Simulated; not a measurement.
# (110) slab of zincblende BP, 14.4 Å thick as cut, bare faces

Wanted: surface relaxation, gap and band-edge positions (PBEsol and HSE06).

Program: an electronic-structure code, PAW, plane waves. These are calculated values, not measurements.

### 1 The starting cell

20 atoms (10 B, 10 P); a = 3.196 Å, b = 4.520 Å, c = 27.383 Å, α = 90.00°, β = 90.00°, γ = 90.00°. All atoms were shaken off their sites by about 0.02 Å along each axis.

The runs, in order: (2) PBEsol relaxation at a 6×4×1 mesh, on 8 threads of Arm Neoverse-V2; (3) HSE06 single point at a 4×3×1 mesh, on 8 threads of Arm Neoverse-V2.

### 2 PBEsol relaxation in the fixed cell

Contents of in.yaml:

```yaml
crystal:
  lattice:
    - [2.260095, -2.260095, 0.000000]
    - [0.000000, 0.000000, 4.520189]
    - [-19.362814, -19.362814, 0.000000]
  atoms:
    - { symbol: B, position: [0.994704, 0.992337, 0.705476] }
    - { symbol: B, position: [0.006050, 0.004317, 0.470745] }
    - { symbol: B, position: [0.987068, 0.008033, 0.236182] }
    - { symbol: B, position: [0.007867, 0.002200, 0.587811] }
    - { symbol: B, position: [0.001302, 0.998650, 0.353716] }
    - { symbol: B, position: [0.506278, 0.496385, 0.646160] }
    - { symbol: B, position: [0.509050, 0.491733, 0.412925] }
    - { symbol: B, position: [0.506197, 0.490574, 0.763764] }
    - { symbol: B, position: [0.504607, 0.501574, 0.529495] }
    - { symbol: B, position: [0.500400, 0.502005, 0.296402] }
    - { symbol: P, position: [0.989574, 0.250322, 0.646418] }
    - { symbol: P, position: [0.982795, 0.244975, 0.412752] }
    - { symbol: P, position: [0.989278, 0.241021, 0.763948] }
    - { symbol: P, position: [0.011852, 0.248738, 0.528832] }
    - { symbol: P, position: [0.992327, 0.254184, 0.297063] }
    - { symbol: P, position: [0.494615, 0.749290, 0.588647] }
    - { symbol: P, position: [0.502802, 0.748464, 0.353571] }
    - { symbol: P, position: [0.511409, 0.750615, 0.704778] }
    - { symbol: P, position: [0.507758, 0.752302, 0.470949] }
    - { symbol: P, position: [0.504334, 0.739701, 0.238083] }
kpoints:
  mp_grid: { grid: [6, 4, 1] }
hamiltonian:
  xc: pbesol
scf:
  occupations: { method: fermi_dirac, width: 0.01 }
relax:
  f_tol: 0.03
  max_steps: 80
  escape_saddle: false
  adjacent_minimum: "off"
output:
  forces: true
  eigenvalues: true
  populations: true
```

Launch:

```sh
$ dft run in.yaml --threads 8 --pin off --max-ram 17100MiB --runs-dir r --events-out ev --progress --plain
```

Output:

```text
Pseudopotentials: kind: paw
Functional definition: PBEsol
  exchange = pbesol_x
  correlation = pbesol_c
Crystal: 20 atoms, lattice volume = 395.623 Å³
Basis set: ecut = 420 eV, 7731 PW (Γ), exchange–correlation on 48×64×384 points (8 copies of the dense FFT grid, shifted against one another)
Bands: 60, of which v1, the nominal top of the filled ones, is band 40 counted from 1 (39 counted from 0)
Symmetry: 1 space group operations
Space group: P1 (ITA 1), of the structure as read, at distance tolerance 7.3e-5 Å
k-points: 14 of 24 (time reversal used)
Non-local potential: B, projectors of the file, l = 0: 2, l = 1: 2, l = 2: 1
Non-local potential: P, projectors of the file, l = 0: 2, l = 1: 2, l = 2: 2
PAW form: soft (Blöchl's): semilocal exchange-correlation on the pseudo side does not see the compensation charge
PAW frozen core: B, regenerated for the run's functional, and the local potential with it (the file was generated under x = pbe(κ = 0.804, μ = 0.2195149727645171), c = pbe(β = 0.06672455060314922))
PAW frozen core: P, regenerated for the run's functional, and the local potential with it (the file was generated under x = pbe(κ = 0.804, μ = 0.2195149727645171), c = pbe(β = 0.06672455060314922))
PAW one-centre angular grid: B, 110 points (default); XC on 64 Gauss nodes
PAW one-centre angular grid: P, 110 points (default); XC on 64 Gauss nodes
Initial density: superposition of atomic densities (neutral atoms: chi_scale 0, normalization atom), corrected by the library's trained network
Initial wavefunctions: pseudopotential atomic-orbital guess
Functional: x = pbesol(κ = 0.804, μ = 0.12345679012345678), c = pbesol(β = 0.046)
SCF iter   1: F=—  HF=-8930.050975 eV  |F-HF|=—  |Δ(HF+E_count)|=         —  Δρ=7.80e-3  dr2=1.24e0  ethr=1.77e-3  ⟨swp⟩=9.1  Hψ=5050  notcnv=0  defer=70
preconditioner: auto → Resta (q_TF=auto, 2.090 Å⁻¹)  ε∞=3.7  [insulator: Δε(μ)=0.417 eV  Ē_g=10.232 eV  σ=0.010 eV  W_gap=1.00  n_scr=58 (ndim 8)  ℏωp=16.7 eV  f_vac=0.346  D(μ)=0.00/eV (n_scr^D=0)  ε∞_Penn≈3.7  vacuum switching on, ρ_ref=7.6e-3 e/Å³]
SCF iter   2: F=—  HF=-8929.941306 eV  |F-HF|=—  |Δ(HF+E_count)|=   1.10e-1  Δρ=4.30e-3  dr2=6.41e-1  ethr=1.55e-3  ⟨swp⟩=2.8  Hψ=1091  notcnv=0  defer=186
preconditioner: auto → LDOS  [insulator: Δε(μ)=0.035 eV  Ē_g=10.218 eV  σ=0.010 eV  W_gap=0.70  n_scr=58 (ndim 8)  ℏωp=16.7 eV  f_vac=0.346  D(μ)=2.14/eV (n_scr^D=8)  ε∞_Penn≈3.7  β→1.0]
SCF iter   3: F=—  HF=-8929.898395 eV  |F-HF|=—  |Δ(HF+E_count)|=   4.29e-2  Δρ=1.95e-3  dr2=5.24e-2  ethr=8.01e-4  ⟨swp⟩=2.5  Hψ=864  notcnv=0  defer=194
SCF iter   4: F=—  HF=-8929.896618 eV  |F-HF|=—  |Δ(HF+E_count)|=   1.78e-3  Δρ=8.06e-4  dr2=1.09e-2  ethr=6.56e-5  ⟨swp⟩=2.9  Hψ=1172  notcnv=0  defer=194
SCF iter   5: F=—  HF=-8929.895588 eV  |F-HF|=—  |Δ(HF+E_count)|=   1.03e-3  Δρ=2.80e-4  dr2=1.43e-3  ethr=1.36e-5  ⟨swp⟩=3.1  Hψ=1137  notcnv=0  defer=195
SCF iter   6: F=—  HF=-8929.895436 eV  |F-HF|=—  |Δ(HF+E_count)|=   1.52e-4  Δρ=9.84e-5  dr2=1.03e-4  ethr=1.79e-6  ⟨swp⟩=2.3  Hψ=1225  notcnv=0  defer=195
SCF iter   7: F=-8929.895444 eV  HF=-8929.895453 eV  |F-HF|=8.97e-6  |Δ(HF+E_count)|=   1.71e-5  Δρ=3.72e-5  dr2=2.00e-5  ethr=2.81e-8  ⟨swp⟩=18.5  Hψ=6684  notcnv=0
SCF 1 converged in 7 iterations: F = -8929.895444 eV  dr2 = 2.00e-5
relax step   1: F+E_penalty+E_count = -8929.89544381 eV  Δ(F+E_penalty+E_count) = +0.000e0 eV  max|allowed force component| = 2.244e0 eV/Å  Δτ_max = 0.0000 Å  (7 SCF iters, dr2 threshold 2.25e-5 eV, accepted)
Initial density: handed on by an earlier stage of this run
Initial wavefunctions: those handed on with the density
iter 1 solved again at ethr=3.46e-4 eV; its pass at ethr=3.10e-3 eV (dr2=2.77e-1 eV) is discarded
SCF iter   1: F=—  HF=-8931.269826 eV  |F-HF|=—  |Δ(HF+E_count)|=         —  Δρ=8.52e-3  dr2=2.69e-1  ethr=3.46e-4  ⟨swp⟩=1.8  Hψ=3243  notcnv=0  defer=197
preconditioner: auto → Resta (q_TF=auto, 2.090 Å⁻¹)  ε∞=3.6  [insulator: Δε(μ)=0.312 eV  Ē_g=10.301 eV  σ=0.010 eV  W_gap=1.00  n_scr=58 (ndim 8)  ℏωp=16.7 eV  f_vac=0.349  D(μ)=0.00/eV (n_scr^D=0)  ε∞_Penn≈3.6  vacuum switching on, ρ_ref=7.7e-3 e/Å³]
SCF iter   2: F=—  HF=-8931.215663 eV  |F-HF|=—  |Δ(HF+E_count)|=   5.42e-2  Δρ=3.85e-3  dr2=4.24e-2  ethr=3.37e-4  ⟨swp⟩=2.7  Hψ=1064  notcnv=0  defer=197
SCF iter   3: F=—  HF=-8931.214389 eV  |F-HF|=—  |Δ(HF+E_count)|=   1.27e-3  Δρ=1.05e-3  dr2=1.53e-2  ethr=5.30e-5  ⟨swp⟩=3.1  Hψ=1398  notcnv=0  defer=204
SCF iter   4: F=—  HF=-8931.213595 eV  |F-HF|=—  |Δ(HF+E_count)|=   7.94e-4  Δρ=4.39e-4  dr2=1.64e-3  ethr=1.91e-5  ⟨swp⟩=3.0  Hψ=1017  notcnv=0  defer=207
SCF iter   5: F=—  HF=-8931.213705 eV  |F-HF|=—  |Δ(HF+E_count)|=   1.10e-4  Δρ=1.48e-4  dr2=1.11e-4  ethr=2.05e-6  ⟨swp⟩=2.0  Hψ=1317  notcnv=0  defer=207
SCF iter   6: F=-8931.213754 eV  HF=-8931.213754 eV  |F-HF|=7.94e-7  |Δ(HF+E_count)|=   4.86e-5  Δρ=3.63e-5  dr2=1.19e-5  ethr=1.25e-7  ⟨swp⟩=15.9  Hψ=6017  notcnv=0
SCF 2 converged in 6 iterations: F = -8931.213754 eV  dr2 = 1.19e-5
relax step   2: F+E_penalty+E_count = -8931.21375434 eV  Δ(F+E_penalty+E_count) = -1.318e0 eV  max|allowed force component| = 1.520e0 eV/Å  Δτ_max = 0.1925 Å  (6 SCF iters, dr2 threshold 1.00e-4 eV, accepted)
SCF iter   1: F=—  HF=-8931.847505 eV  |F-HF|=—  |Δ(HF+E_count)|=         —  Δρ=7.70e-3  dr2=1.65e-1  ethr=2.85e-3  ⟨swp⟩=4.1  Hψ=2161  notcnv=0  defer=203
preconditioner: auto → Resta (q_TF=auto, 2.090 Å⁻¹)  ε∞=3.6  [insulator: Δε(μ)=0.313 eV  Ē_g=10.313 eV  σ=0.010 eV  W_gap=1.00  n_scr=58 (ndim 8)  ℏωp=16.7 eV  f_vac=0.352  D(μ)=0.00/eV (n_scr^D=0)  ε∞_Penn≈3.6  vacuum switching on, ρ_ref=7.7e-3 e/Å³]
SCF iter   2: F=—  HF=-8931.826566 eV  |F-HF|=—  |Δ(HF+E_count)|=   2.09e-2  Δρ=3.81e-3  dr2=3.30e-2  ethr=2.07e-4  ⟨swp⟩=2.9  Hψ=1502  notcnv=0  defer=205
[... from here the SCF cycle lines were not kept, up to the last twenty ...]
SCF iter   5: F=—  HF=-8931.832420 eV  |F-HF|=—  |Δ(HF+E_count)|=   3.87e-6  Δρ=7.43e-5  dr2=1.22e-4  ethr=8.62e-7  ⟨swp⟩=2.4  Hψ=1102  notcnv=0  defer=205
SCF iter   6: F=-8931.832425 eV  HF=-8931.832426 eV  |F-HF|=1.27e-6  |Δ(HF+E_count)|=   6.44e-6  Δρ=2.90e-5  dr2=1.09e-5  ethr=1.25e-7  ⟨swp⟩=15.4  Hψ=5751  notcnv=0
SCF 3 converged in 6 iterations: F = -8931.832425 eV  dr2 = 1.09e-5
relax step   3: F+E_penalty+E_count = -8931.83242485 eV  Δ(F+E_penalty+E_count) = -6.187e-1 eV  max|allowed force component| = 4.285e-1 eV/Å  Δτ_max = 0.1947 Å  (6 SCF iters, dr2 threshold 1.00e-4 eV, accepted)
SCF iter   1: F=—  HF=-8931.893325 eV  |F-HF|=—  |Δ(HF+E_count)|=         —  Δρ=5.69e-3  dr2=1.12e-1  ethr=7.99e-4  ⟨swp⟩=4.9  Hψ=1927  notcnv=0  defer=203
preconditioner: auto → Resta (q_TF=auto, 2.090 Å⁻¹)  ε∞=3.6  [insulator: Δε(μ)=0.300 eV  Ē_g=10.351 eV  σ=0.010 eV  W_gap=1.00  n_scr=58 (ndim 8)  ℏωp=16.7 eV  f_vac=0.355  D(μ)=0.00/eV (n_scr^D=0)  ε∞_Penn≈3.6  vacuum switching on, ρ_ref=7.8e-3 e/Å³]
SCF iter   2: F=—  HF=-8931.875110 eV  |F-HF|=—  |Δ(HF+E_count)|=   1.82e-2  Δρ=2.66e-3  dr2=2.52e-2  ethr=1.40e-4  ⟨swp⟩=3.2  Hψ=1430  notcnv=0  defer=203
SCF iter   3: F=—  HF=-8931.872478 eV  |F-HF|=—  |Δ(HF+E_count)|=   2.63e-3  Δρ=1.23e-3  dr2=5.19e-3  ethr=3.14e-5  ⟨swp⟩=3.1  Hψ=1042  notcnv=0  defer=203
SCF iter   4: F=—  HF=-8931.872697 eV  |F-HF|=—  |Δ(HF+E_count)|=   2.20e-4  Δρ=1.77e-4  dr2=3.00e-4  ethr=6.49e-6  ⟨swp⟩=3.0  Hψ=1394  notcnv=0  defer=203
SCF iter   5: F=—  HF=-8931.872726 eV  |F-HF|=—  |Δ(HF+E_count)|=   2.85e-5  Δρ=6.96e-5  dr2=8.95e-5  ethr=3.75e-7  ⟨swp⟩=2.1  Hψ=1211  notcnv=0  defer=203
SCF iter   6: F=-8931.872725 eV  HF=-8931.872724 eV  |F-HF|=4.56e-7  |Δ(HF+E_count)|=   1.79e-6  Δρ=2.14e-5  dr2=4.33e-6  ethr=1.82e-8  ⟨swp⟩=15.4  Hψ=5888  notcnv=0
SCF 4 converged in 6 iterations: F = -8931.872725 eV  dr2 = 4.33e-6
relax step   4: F+E_penalty+E_count = -8931.87272468 eV  Δ(F+E_penalty+E_count) = -4.030e-2 eV  max|allowed force component| = 6.398e-2 eV/Å  Δτ_max = 0.1048 Å  (6 SCF iters, dr2 threshold 1.46e-5 eV, accepted)
SCF iter   1: F=—  HF=-8931.875746 eV  |F-HF|=—  |Δ(HF+E_count)|=         —  Δρ=1.13e-3  dr2=3.80e-3  ethr=6.93e-5  ⟨swp⟩=3.3  Hψ=1808  notcnv=0  defer=203
preconditioner: auto → Resta (q_TF=auto, 2.090 Å⁻¹)  ε∞=3.6  [insulator: Δε(μ)=0.269 eV  Ē_g=10.332 eV  σ=0.010 eV  W_gap=1.00  n_scr=58 (ndim 8)  ℏωp=16.7 eV  f_vac=0.354  D(μ)=0.00/eV (n_scr^D=0)  ε∞_Penn≈3.6  vacuum switching on, ρ_ref=7.7e-3 e/Å³]
SCF iter   2: F=—  HF=-8931.874940 eV  |F-HF|=—  |Δ(HF+E_count)|=   8.06e-4  Δρ=5.69e-4  dr2=8.82e-4  ethr=4.75e-6  ⟨swp⟩=2.7  Hψ=1433  notcnv=0  defer=203
SCF iter   3: F=—  HF=-8931.874808 eV  |F-HF|=—  |Δ(HF+E_count)|=   1.32e-4  Δρ=1.55e-4  dr2=4.52e-4  ethr=1.10e-6  ⟨swp⟩=2.5  Hψ=1128  notcnv=0  defer=203
SCF iter   4: F=—  HF=-8931.874761 eV  |F-HF|=—  |Δ(HF+E_count)|=   4.68e-5  Δρ=3.47e-5  dr2=5.40e-6  ethr=5.65e-7  ⟨swp⟩=2.0  Hψ=823  notcnv=0  defer=203
SCF iter   5: F=—  HF=-8931.874943 eV  |F-HF|=—  |Δ(HF+E_count)|=   1.82e-4  Δρ=1.00e-5  dr2=5.69e-7  ethr=6.76e-9  ⟨swp⟩=2.3  Hψ=1243  notcnv=0  defer=203
SCF iter   6: F=-8931.874943 eV  HF=-8931.874943 eV  |F-HF|=4.35e-8  |Δ(HF+E_count)|=   1.02e-7  Δρ=2.56e-6  dr2=8.89e-8  ethr=1.25e-10  ⟨swp⟩=14.1  Hψ=5304  notcnv=0
SCF 5 converged in 6 iterations: F = -8931.874943 eV  dr2 = 8.89e-8
relax step   5: F+E_penalty+E_count = -8931.87494278 eV  Δ(F+E_penalty+E_count) = -2.218e-3 eV  max|allowed force component| = 1.298e-2 eV/Å  Δτ_max = 0.0145 Å  (6 SCF iters, accepted)
SCF converged after 6 iterations
Free energy (F): -8931.874943 eV
Harris-Foulkes:  -8931.874943 eV  (|F-HF|=4.35e-8)
Internal energy: -8931.874943 eV  (E = F + TS)
E sigma→0 (E₀):  -8931.874943 eV
Entropy (-TS):   -0.000000 eV (-0.000 meV/atom)
Fermi energy:    3.291722 eV
--- Per-component energies (eV) ---
  E_band       = -253.049984
  E_kinetic    = 1206.447000
  E_local      = -32638.123552  (includes V_loc(G=0)·N_el)
  E_nonlocal   = 456.783784
  E_hartree    = 15911.770841
  E_xc         = -937.746515
  E_vxc        = -997.929981  (∫ρ·V_xc dr)
  E_paw        = -6296.557289  (= ΣΔE_a)
  E_vpaw       = -103.772006  (= ΣTr[D̂ρ^β])
  E_aug_tail   = 0.000004  (compensation charges beyond the density's cutoff)
  E_ewald      = 13364.942712
  E_core_change = 0.608070  (= ΣΔE_core)
  E_smearing   = -0.000000  (= −TS)
  E_closure    = 0.000000  (closes the sum)
  Σ components = -8931.874943   (vs F -8931.874943, Δ=0.00e0)
--- Forces (eV/Å), atoms counted from 1 ---
  atom   1  B      0.00092320    -0.00127092    -0.00533728
  atom   2  B      0.00064591     0.00226524    -0.00428539
  atom   3  B      0.00187290     0.00363446    -0.00534319
  atom   4  B      0.00138980     0.00224989    -0.00162555
  atom   5  B     -0.00805246    -0.00684218     0.00578853
  atom   6  B      0.00351197     0.00350460     0.00658122
  atom   7  B     -0.00396855    -0.00223063     0.00360884
  atom   8  B     -0.00201619    -0.00197907    -0.00387319
  atom   9  B     -0.00029117     0.00050123    -0.00270823
  atom  10  B      0.00220190    -0.00141947    -0.00553482
  atom  11  P     -0.00223843    -0.00207145     0.00182792
  atom  12  P      0.00275005     0.00101486     0.00007090
  atom  13  P     -0.00207610    -0.00372773    -0.00679977
  atom  14  P     -0.00114755    -0.00103699     0.00411211
  atom  15  P     -0.00344528    -0.00210442     0.01297299
  atom  16  P      0.00075956     0.00007878    -0.00268403
  atom  17  P      0.00509697     0.00550847     0.00057610
  atom  18  P      0.00175451     0.00357231     0.01120087
  atom  19  P     -0.00157784    -0.00118573    -0.00154256
  atom  20  P      0.00404782     0.00166890    -0.00711171
  max |Σ_I F_I| component: 1.41e-4 eV/Å
--- Band table (eV; the first three rows and the last of 14) ---
  k-point 0: bands = ["-12.3146", "-11.9641", "-11.4080", "-10.6431", "-9.7161", "-8.7525", "-7.9311", "-7.4773", "-7.3910", "-7.3305", "-5.4190", "-5.1838", "-4.8004", "-4.2248", "-3.5126", "-2.9812", "-2.8849", "-2.5529", "-2.1244", "-1.8039", "-1.2157", "-1.1528", "-0.9449", "-0.7006", "-0.5126", "-0.3082", "-0.2971", "0.2660", "0.6789", "0.7688", "0.9393", "1.6270", "1.8967", "2.1246", "2.2139", "2.6336", "2.9117", "2.9367", "3.0849", "3.1577", "4.5796", "4.8252", "4.9289", "5.2307", "5.3944", "5.8600", "6.0579", "6.6245", "6.6840", "6.6955", "6.9501", "7.0819", "7.2696", "7.5155", "7.5501", "7.6264", "7.6726", "7.7847", "8.2536", "8.4485"]
  k-point 1: bands = ["-11.9366", "-11.5919", "-11.0488", "-10.3137", "-9.4600", "-9.0614", "-8.8056", "-8.7216", "-8.3934", "-8.2719", "-5.2116", "-5.1167", "-4.3761", "-4.1308", "-3.4895", "-3.4891", "-2.5392", "-1.6425", "-1.4806", "-1.1454", "-0.8576", "-0.6960", "-0.5921", "-0.3622", "0.0031", "0.0124", "0.1154", "0.5209", "0.9418", "1.0332", "1.0916", "1.5982", "1.9137", "1.9376", "1.9666", "1.9811", "2.0053", "2.0181", "2.7125", "2.7747", "4.4919", "4.6673", "5.0451", "5.3975", "5.8644", "6.1669", "6.3652", "6.5833", "6.9663", "7.1355", "7.3002", "7.3212", "7.5373", "7.5850", "7.8882", "7.9823", "7.9839", "8.0343", "8.1549", "8.3087"]
  k-point 2: bands = ["-10.8229", "-10.8222", "-10.4998", "-10.4995", "-10.0128", "-10.0124", "-9.4281", "-9.4275", "-8.7889", "-8.7887", "-5.5594", "-5.5591", "-4.4948", "-4.4945", "-3.1739", "-3.1737", "-1.7808", "-1.7804", "-0.6233", "-0.6231", "0.4296", "0.4301", "0.4745", "0.4752", "0.6053", "0.6057", "0.7542", "0.7546", "0.8777", "0.8781", "1.0561", "1.0564", "1.1828", "1.1833", "1.2920", "1.2922", "1.4294", "1.4297", "2.3294", "2.3296", "4.3567", "4.3572", "5.5205", "5.5206", "6.3460", "6.3462", "6.8960", "6.8962", "7.0818", "7.0821", "7.4584", "7.4585", "7.7676", "7.7677", "8.0706", "8.0708", "8.1609", "8.1612", "8.4457", "8.4457"]
  k-point 13: bands = ["-8.9319", "-8.9314", "-8.6105", "-8.6103", "-8.1328", "-8.1322", "-7.5683", "-7.5679", "-6.8343", "-6.8343", "-5.9489", "-5.9487", "-5.6901", "-5.6897", "-5.2684", "-5.2683", "-4.8330", "-4.8326", "-4.5667", "-4.5663", "-2.5977", "-2.5977", "-2.2427", "-2.2424", "-1.7271", "-1.7270", "-1.1751", "-1.1750", "-0.6262", "-0.6255", "-0.0888", "-0.0885", "0.5964", "0.5971", "0.8386", "0.8390", "1.3378", "1.3380", "2.4236", "2.4237", "4.4174", "4.4175", "7.1853", "7.1864", "7.2828", "7.2832", "7.5175", "7.5181", "7.7750", "7.7755", "7.9778", "7.9789", "8.1113", "8.1115", "8.2588", "8.2594", "8.5463", "8.5464", "8.8558", "8.8563"]
--- Relaxed structure (5 steps of the walk, 5 accepted, 0 SCFs on fresh bases) ---
  F+E_penalty+E_count = -8931.87494278 eV   max|allowed force component| = 1.298e-2 eV/Å
  atoms:
    - { symbol: B, position: [1.0004287491560704, 1.0042732747847554, 0.7049361758286442] }
    - { symbol: B, position: [0.0006401294322633255, 0.0055651493689045295, 0.47121975296487706] }
    - { symbol: B, position: [1.000468801475658, -0.052574613247256596, 0.2505182895624388] }
    - { symbol: B, position: [0.0005581591930177154, 0.005812185827362884, 0.5879504004557214] }
    - { symbol: B, position: [0.0005649501408702129, 1.003629792455732, 0.35481128750414065] }
    - { symbol: B, position: [0.5004986501438684, 0.5036757969500463, 0.6459495223929933] }
    - { symbol: B, position: [0.500595700149383, 0.5056870999760941, 0.41281950451185123] }
    - { symbol: B, position: [0.5003650252521572, 0.447422288516658, 0.7502564200065235] }
    - { symbol: B, position: [0.5006071720836442, 0.5055859772433671, 0.5295529949245379] }
    - { symbol: B, position: [0.500424274125111, 0.5042564190689739, 0.2958395572888475] }
    - { symbol: P, position: [1.0004978714944492, 0.25470634516614526, 0.6465858262860948] }
    - { symbol: P, position: [1.0005735018355133, 0.256005099924708, 0.4128805958885916] }
    - { symbol: P, position: [1.0003570907183632, 0.23966978852216994, 0.7678523408070514] }
    - { symbol: P, position: [0.0006034190956838437, 0.25576287046828855, 0.5295731132063164] }
    - { symbol: P, position: [1.0004586181015047, 0.26085965601194533, 0.29603803442290844] }
    - { symbol: P, position: [0.5005477830458491, 0.7561047739425618, 0.5878922059193676] }
    - { symbol: P, position: [0.5005562785535185, 0.7546608415489117, 0.35419352267622956] }
    - { symbol: P, position: [0.5004496697319687, 0.7608763159702026, 0.7047330354811563] }
    - { symbol: P, position: [0.5006319812658964, 0.7557698845037788, 0.4711902406067827] }
    - { symbol: P, position: [0.5004391750052078, 0.7396710529966507, 0.23292417926492642] }
--- Löwdin populations: 20 sites ---
  site symbol       q [e]
     0      B      3.6317
     1      B      3.6908
     2      B      3.3435
     3      B      3.6903
     4      B      3.6720
     5      B      3.6720
     6      B      3.6903
     7      B      3.3434
     8      B      3.6907
     9      B      3.6317
    10      P      4.2559
    11      P      4.2431
    12      P      4.6441
    13      P      4.2454
    14      P      4.2329
    15      P      4.2432
    16      P      4.2559
    17      P      4.2330
    18      P      4.2455
    19      P      4.6441
  spilling = 0.008754 (of n_electrons = 80.000000)
```

It took 24 s on 8 threads of Arm Neoverse-V2, shared host; peak memory 1.3 GiB.

Recorded steps of the relaxation:

| accepted step | energy change (eV) | largest force component (eV/Å) | SCF cycles |
| --- | --- | --- | --- |
| 1 | 0.000 | 2.244 | 7 |
| 2 | -1.318 | 1.520 | 6 |
| 3 | -1.937 | 0.429 | 6 |
| 4 | -1.977 | 0.064 | 6 |
| 5 | -1.979 | 0.013 | 6 |

Largest shifts, less the median shift:

| atom | shift (Å) | dx | dy | dz |
| --- | --- | --- | --- | --- |
| B3 | 0.490 | -0.234 | -0.313 | -0.295 |
| B8 | 0.433 | 0.262 | 0.269 | -0.216 |
| P20 | 0.149 | 0.105 | 0.103 | -0.021 |
| P13 | 0.116 | -0.037 | -0.106 | -0.027 |
| P12 | 0.076 | 0.051 | -0.048 | 0.029 |
| P15 | 0.053 | 0.052 | -0.004 | 0.009 |
| B1 | 0.050 | 0.037 | -0.008 | 0.033 |
| P11 | 0.048 | 0.035 | -0.033 | -0.001 |

Bonds in the relaxed cell, counted within a distance cut:

```
pair  count  mean (Å)  spread (Å)  least   most
 B–P     38     1.952       0.027  1.887  2.025
```

Spacing of the frontier levels at a 6×4×1 mesh: 0.27 eV (3.158 to 3.433 eV).

The top filled level lies 5.48 eV and the lowest empty level 5.21 eV below the vacuum level.

[end of part 1 of 2]
